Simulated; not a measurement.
input.yaml

```yaml
crystal:
  lattice:
    - [-3.0771709509, 3.0771709509, 3.0771709509]
    - [3.0771709509, -3.0771709509, 3.0771709509]
    - [3.0771709509, 3.0771709509, -3.0771709509]
  atoms:
    - { symbol: Cs, position: [0.0, 0.0, 0.0] }
hamiltonian:
  xc: pbe
  pseudopotentials:
    kind: paw
    paw:
      Cs: "pseudopotentials/Cs.paw"
basis:
  ecutwfc: 420
  fft_grid_basis: typed
kpoints:
  mp_grid: { grid: [11, 11, 11], shift: [0, 0, 0] }
magnetization:
  spin_polarized: false
scf:
  occupations: { method: fermi_dirac, width: 0.1 }
  lower_state_search: "off"
output:
  stress: true
```

Output

```
Engine: dft, x86_64-unknown-linux-gnu
Pseudopotentials: kind: paw
Pseudopotential: Cs, paw, valence charge 9, recommended cutoff 420 eV (normal) 
Functional definition: PBE
  parameter kappa = 0.804
  parameter beta = 0.06672455060314922
  exchange = pbe_x(kappa = kappa, mu = beta*pi^2/3)
  correlation = pbe_c(beta = beta)
Crystal: 1 atoms, lattice volume = 116.551 Å³
Basis set: ecut = 420 eV, 2243 PW (Γ)
Bands: 9, of which v1, the nominal top of the filled ones, is band 5 counted from 1 (4 counted from 0)
Symmetry: 48 space group operations
Space group: Im-3m (ITA 229), of the structure as read, at distance tolerance 4.9e-5 Å
k-points: 56 of 1331
Non-local potential: Cs, projectors of the file, l = 0: 3, l = 1: 2, l = 2: 2, l = 3: 2
PAW form: soft (Blöchl's): semilocal exchange-correlation on the pseudo side does not see the compensation charge
PAW one-centre angular grid: Cs, 194 points (default); XC on 64 Gauss nodes
Initial density: superposition of atomic densities (neutral atoms: chi_scale 0, normalization atom), corrected by the library's trained network
Initial wavefunctions: pseudopotential atomic-orbital guess
Functional: x = pbe(κ = 0.804, μ = 0.2195149727645171), c = pbe(β = 0.06672455060314922)
SCF iter   1: F=—  HF=-5670.784680 eV  |F-HF|=—  |Δ(HF+E_count)|=         —  Δρ=2.61e-4  dr2=5.59e-5  ethr=1.77e-3  ⟨swp⟩=6.0  Hψ=4184  notcnv=0
SCF iter   2: F=—  HF=-5670.784980 eV  |F-HF|=—  |Δ(HF+E_count)|=   3.00e-4  Δρ=1.58e-4  dr2=4.08e-5  ethr=6.21e-7  ⟨swp⟩=3.2  Hψ=1376  notcnv=0
SCF iter   3: F=—  HF=-5670.785008 eV  |F-HF|=—  |Δ(HF+E_count)|=   2.78e-5  Δρ=4.26e-5  dr2=4.51e-6  ethr=4.53e-7  ⟨swp⟩=2.6  Hψ=809  notcnv=0
SCF iter   4: F=—  HF=-5670.785008 eV  |F-HF|=—  |Δ(HF+E_count)|=   8.27e-8  Δρ=1.40e-5  dr2=7.90e-7  ethr=5.01e-8  ⟨swp⟩=1.0  Hψ=504  notcnv=0
iter 5 did not close the SCF: its close was put off for the readings that it lacked (scf_convergence_deferred on its scf_iter line)
SCF iter   5: F=-5670.785008 eV  HF=-5670.785008 eV  |F-HF|=4.14e-8  |Δ(HF+E_count)|=   2.63e-7  Δρ=6.93e-6  dr2=9.69e-8  ethr=8.77e-9  ⟨swp⟩=2.4  Hψ=709  notcnv=0
SCF iter   6: F=-5670.785008 eV  HF=-5670.785008 eV  |F-HF|=1.08e-9  |Δ(HF+E_count)|=   5.76e-8  Δρ=1.28e-6  dr2=6.32e-10  ethr=1.08e-9  ⟨swp⟩=2.1  Hψ=1752  notcnv=0
SCF 1 converged in 6 iterations: F = -5670.785008 eV  dr2 = 6.32e-10
SCF converged after 6 iterations
Free energy (F): -5670.785008 eV
Harris-Foulkes:  -5670.785008 eV  (|F-HF|=1.08e-9)
Internal energy: -5670.744974 eV  (E = F + TS)
E sigma→0 (E₀):  -5670.764991 eV
Entropy (-TS):   -0.040034 eV (-40.034 meV/atom)
Fermi energy:    2.166467 eV
--- Per-component energies (eV) ---
  E_band       = -92.700390
  E_kinetic    = 140.731787
  E_local      = -396.135406  (includes V_loc(G=0)·N_el)
  E_nonlocal   = 30.213772
  E_hartree    = 138.909426
  E_xc         = -172.853948
  E_vxc        = -124.511616  (∫ρ·V_xc dr)
  E_paw        = -5066.756723  (= ΣΔE_a)
  E_vpaw       = -20.817633  (= ΣTr[D̂ρ^β])
  E_aug_tail   = -0.000001  (compensation charges beyond the density's cutoff)
  E_ewald      = -344.853882
  E_smearing   = -0.040034  (= −TS)
  E_closure    = 0.000000  (closes the sum)
  Σ components = -5670.785008   (vs F -5670.785008, Δ=0.00e0)
--- Stress (GPa, compression-positive) ---
        0.003977       0.000000      -0.000000
        0.000000       0.003977       0.000000
       -0.000000      -0.000000       0.003977
  P = ⅓ Tr σ = 0.0040 GPa (0.040 kbar)
```

Launched by

```sh
dft run input.yaml --threads 1 --pin off --max-ram 3584MiB --backend cpu --events-out ev --progress --plain --runs-dir out
```

On 1 thread of Intel(R) Xeon(R) Platinum 8259CL CPU @ 2.50GHz (Skylake/Cascade Lake) (shared host) this took about 3.4 s of wall time and 3.4 s of CPU time.
